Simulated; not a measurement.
# Migration: Zn started in the widest void in zincblende BeTe, 65 atoms, charge +2

Level of theory: DFT, PBEsol, PAW, plane waves.

Command:

```sh
dft run in.yaml --threads 8 --pin off --max-ram 118750MiB --runs-dir r --events-out ev --progress --plain --backend cuda --devices 0, --max-vram 170GiB
```

The input less its lattice and atoms:

```yaml
crystal:
  symmetry: { detect: false }
kpoints:
  mp_grid: { grid: [1, 1, 1], shift: [0.25, 0.25, 0.25] }
hamiltonian:
  xc: pbesol
total_charge: 2
scf:
  occupations: { method: fermi_dirac, width: 0.01 }
neb:
  images: 5
  f_tol: 0.06
  max_iterations: 90
  relax_end_points: true
```

First end, relaxed:

```xyz
65
Lattice="11.2094 0.0000 0.0000 0.0000 11.2094 0.0000 0.0000 0.0000 11.2094" Properties=species:S:1:pos:R:3 pbc="T T T"
Be   11.1873   11.1887   11.1902
Be   11.1985   11.2001    5.6008
Be   11.1985    5.5991   11.2013
Be   11.1893    5.6375    5.6388
Be    5.5978   11.1999   11.2015
Be    5.6358   11.1907    5.6388
Be    5.6361    5.6375   11.1922
Be    5.6670    5.6677    5.6701
Be    2.7506    2.7519   11.1761
Be    2.7515    2.7522    5.6475
Be    2.7972    8.4107   11.1982
Be    2.7625    8.4294    5.6441
Be    8.4091    2.7982   11.1982
Be    8.4278    2.7642    5.6439
Be    8.4134    8.4147   11.1987
Be    8.4191    8.4205    5.6044
Be    2.7513   11.1749    2.7543
Be    2.7967   11.1970    8.4119
Be    2.7501    5.6463    2.7534
Be    2.7635    5.6418    8.4306
Be    8.4089   11.1968    2.7997
Be    8.4135   11.1971    8.4164
Be    8.4278    5.6420    2.7661
Be    8.4190    5.6029    8.4219
Be   11.1730    2.7521    2.7536
Be   11.1954    2.7984    8.4119
Be   11.1953    8.4108    2.7999
Be   11.1959    8.4147    8.4163
Be    5.6449    2.7523    2.7543
Be    5.6408    2.7643    8.4308
Be    5.6411    8.4292    2.7657
Be    5.6015    8.4205    8.4220
Te    1.3794    1.3806    1.3825
Te    1.3815    1.3831    7.0260
Te    1.3814    7.0251    1.3842
Te    1.3905    7.0185    7.0206
Te    7.0232    1.3830    1.3844
Te    7.0174    1.3916    7.0204
Te    7.0176    7.0186    1.3934
Te    7.0409    7.0424    7.0437
Te    4.1911    4.1925    1.3541
Te    4.2133    4.2143    7.0548
Te    4.2034    9.8053    1.3990
Te    4.2065    9.8117    7.0116
Te    9.8038    4.2047    1.3988
Te    9.8102    4.2081    7.0114
Te    9.8057    9.8072    1.4026
Te    9.8127    9.8139    7.0115
Te    4.1913    1.3534    4.1943
Te    4.2033    1.3973    9.8068
Te    4.2132    7.0542    4.2163
Te    4.2068    7.0100    9.8131
Te    9.8037    1.3973    4.2062
Te    9.8059    1.4012    9.8087
Te    9.8103    7.0101    4.2095
Te    9.8125    7.0099    9.8154
Te    1.3513    4.1924    4.1941
Te    1.3961    4.2047    9.8067
Te    1.3960    9.8054    4.2064
Te    1.3998    9.8072    9.8087
Te    7.0523    4.2146    4.2162
Te    7.0086    4.2080    9.8131
Te    7.0086    9.8116    4.2095
Te    7.0086    9.8139    9.8155
Zn    4.2058    4.2104    4.2075
```

The last end differs by the jump below and was relaxed too.

Atom 65 (Zn) jumps. The converged band:

```csv
image,path length (Å),energy (eV),x of the mover (Å),y (Å),z (Å)
0,0.00,0.000,4.206,4.210,4.207
1,0.43,0.107,4.409,4.411,3.984
2,0.85,0.322,4.633,4.635,3.746
3,1.28,0.512,4.864,4.866,3.503
4,1.70,0.590,5.100,5.102,3.256
5,2.17,0.496,5.353,5.355,2.986
6,2.64,0.424,5.554,5.556,2.757
```

Highest image (4):

```xyz
65
Lattice="11.2094 0.0000 0.0000 0.0000 11.2094 0.0000 0.0000 0.0000 11.2094" Properties=species:S:1:pos:R:3 pbc="T T T"
Be   11.1718   11.1732   11.1957
Be    0.0011    0.0026    5.6168
Be   11.2069    5.6037   11.2041
Be    0.0024    5.6070    5.5918
Be    5.6023   11.2083   11.2041
Be    5.6056    0.0038    5.5918
Be    5.6176    5.6189   11.1342
Be    5.6542    5.6556    5.7055
Be    2.6097    2.6112   11.0689
Be    2.8117    2.8131    5.5949
Be    2.8092    8.4266   11.1894
Be    2.6417    8.5120    5.7613
Be    8.4252    2.8106   11.1894
Be    8.5104    2.6433    5.7612
Be    8.3985    8.4000    0.0077
Be    8.4310    8.4325    5.6020
Be    2.8073   11.2047    2.7999
Be    2.7728   11.2047    8.3924
Be    2.7140    5.6363    2.7570
Be    2.8116    5.6050    8.4060
Be    8.4141    0.0020    2.7999
Be    8.4090   11.1795    8.4356
Be    8.4845    5.6290    2.7890
Be    8.4171    5.6072    8.4134
Be   11.2032    2.8087    2.7998
Be   11.2032    2.7743    8.3923
Be    0.0005    8.4155    2.7999
Be   11.1780    8.4104    8.4356
Be    5.6350    2.7155    2.7571
Be    5.6035    2.8131    8.4060
Be    5.6276    8.4860    2.7890
Be    5.6058    8.4184    8.4134
Te    1.3470    1.3485    1.4208
Te    1.4132    1.4147    6.9901
Te    1.3942    7.0409    1.3719
Te    1.3580    6.9886    7.0548
Te    7.0395    1.3956    1.3719
Te    6.9871    1.3594    7.0547
Te    6.9704    6.9718    1.4425
Te    7.0508    7.0522    7.0333
Te    4.1097    4.1108    1.1819
Te    4.2175    4.2189    6.9976
Te    4.2030    9.8276    1.3918
Te    4.2131    9.8256    7.0144
Te    9.8261    4.2044    1.3918
Te    9.8241    4.2145    7.0144
Te    9.7905    9.7919    1.4114
Te    9.8187    9.8201    7.0180
Te    4.2109    1.4148    4.1943
Te    4.2064    1.3833    9.7834
Te    4.1655    7.1910    4.2904
Te    4.2016    7.0236    9.7928
Te    9.8235    1.3936    4.2053
Te    9.8107    1.3969    9.8050
Te    9.8325    7.0290    4.2131
Te    9.7943    7.0037    9.8334
Te    1.4133    4.2124    4.1944
Te    1.3818    4.2078    9.7834
Te    1.3920    9.8250    4.2053
Te    1.3955    9.8121    9.8050
Te    7.1893    4.1669    4.2901
Te    7.0222    4.2030    9.7928
Te    7.0276    9.8339    4.2131
Te    7.0022    9.7957    9.8333
Zn    5.0998    5.1018    3.2560
```

Q: What are the barriers forward and back?

A: 0.590 eV forward and 0.166 eV back, at the single k point (¼, ¼, ¼) without its symmetry partners and without charge corrections. The two differ because the ends are different sites or relaxed into different distortions; from the lower end the barrier is the larger one. The one k point singles out an axis, so the ends can be distorted along it and jumps that symmetry makes equal can differ. The highest image climbed; that it is a first-order saddle isn't proved.

Time: 22 s of wall time on one NVIDIA GB200 with 8 processor threads, on a host shared with other runs; peak host memory 2.9 GiB.
